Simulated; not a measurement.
## Pressure against volume in KIr₄

The structure comes from a generated guess, relaxed at this level; another structure or a mixture of phases may lie lower.

Computed with DFT PBE, scalar-relativistic, plane waves, PAW. Plane waves to 420 eV, a 12×12×12 mesh through Γ for the 5-atom cell and 0.10 eV Gaussian smearing; no spin polarisation.

```xyz
5
Lattice="-1.3562 4.0440 4.1434 1.3562 -4.0440 4.1434 1.3562 4.0440 -4.1434" Properties=species:S:1:pos:R:3 pbc="T T T"
K     0.0000    0.0000    0.0000
Ir    0.0000    1.2534    5.4009
Ir    0.0000    1.2534    2.8858
Ir    1.3562    2.7906   -1.2575
Ir    1.3562    2.7906    1.2575
```

The cell was set to several volumes, with shape and atoms relaxed at each where symmetry leaves them free. Pressure is positive in compression, and energies count from the lowest row. No row has a gap on its mesh.

```
row  V (Å³/atom)  P (GPa)  ΔE (meV/atom)
  1       15.998    32.73          196.0
  2       16.543        ?              ?
  3       17.089    13.45           42.8
  4       17.634     6.12           10.0
  5       18.179    -0.01            0.0
  6       18.725    -5.11            9.1
  7       19.270    -9.35           34.1
  8       19.997   -13.89           87.5
```

**Question.** Find B = −V·ΔP/ΔV from rows 4 and 6 and from rows 1 and 3, and from the two its slope B′ and its value B0 at zero pressure.

**Answer.** Rows 4 and 6 give −(17.634 + 18.725)/2 × (-5.11 − (6.12))/(18.725 − 17.634) = 187.1 GPa at a mean pressure of 0.50 GPa. Rows 1 and 3 give −(15.998 + 17.089)/2 × (13.45 − (32.73))/(17.089 − 15.998) = 292.4 GPa at a mean pressure of 23.09 GPa. So B′ = (292.4 − 187.1)/(23.09 − (0.50)) = 4.66 and B0 = 187.1 − 4.66 × (0.50) = 184.8 GPa. A third-order Birch–Murnaghan fit to all the energies gives B0 = 186.1 GPa and B′ = 5.0.

**Question.** Estimate the pressure and energy of row 2.

**Answer.** From row 5, V0 = 18.179 × (1 + (-0.01)/184.8) = 18.178 Å³/atom. Murnaghan's form P = (B0/B′)·[(V0/V)^B′ − 1] gives (184.8/4.66) × [(18.178/16.543)^4.66 − 1] = 21.87 GPa; the computed pressure is 22.23 GPa, so the estimate is off by -0.36 GPa. The work of compression from row 3, with the mean of the two pressures, gives ΔE = 42.8 + (21.87 + 13.45)/2 × (17.089 − 16.543)/160.2 × 1000 = 103.0 meV/atom (1 eV/Å³ = 160.2 GPa); the computed value is 103.1 meV/atom.

These runs have no spin–orbit coupling, which can matter for Ir. All volumes keep the k mesh of the relaxed cell. A later test with randomly moved atoms came back to the same energy, though modes that don't fit the test's cell weren't probed.

Timing: 9 of the runs behind this (inputs of 5 atoms; 1 unconverged or failed) lasted 90 s to 4.6 min of wall time each (median 4.2 min), on one thread of Arm Neoverse V1. Of these: PBE fixed-volume relaxation (7 runs), 4 to 4.6 min each; PBE cell relaxation, 4.2 min. Launch command: `dft run input.yaml --threads 1 --pin off --max-ram 2560MiB --backend cpu --events-out ev --progress --plain --runs-dir out`. This isn't a like-for-like benchmark. The hosts were shared, so the times are rough. The program was a development build.
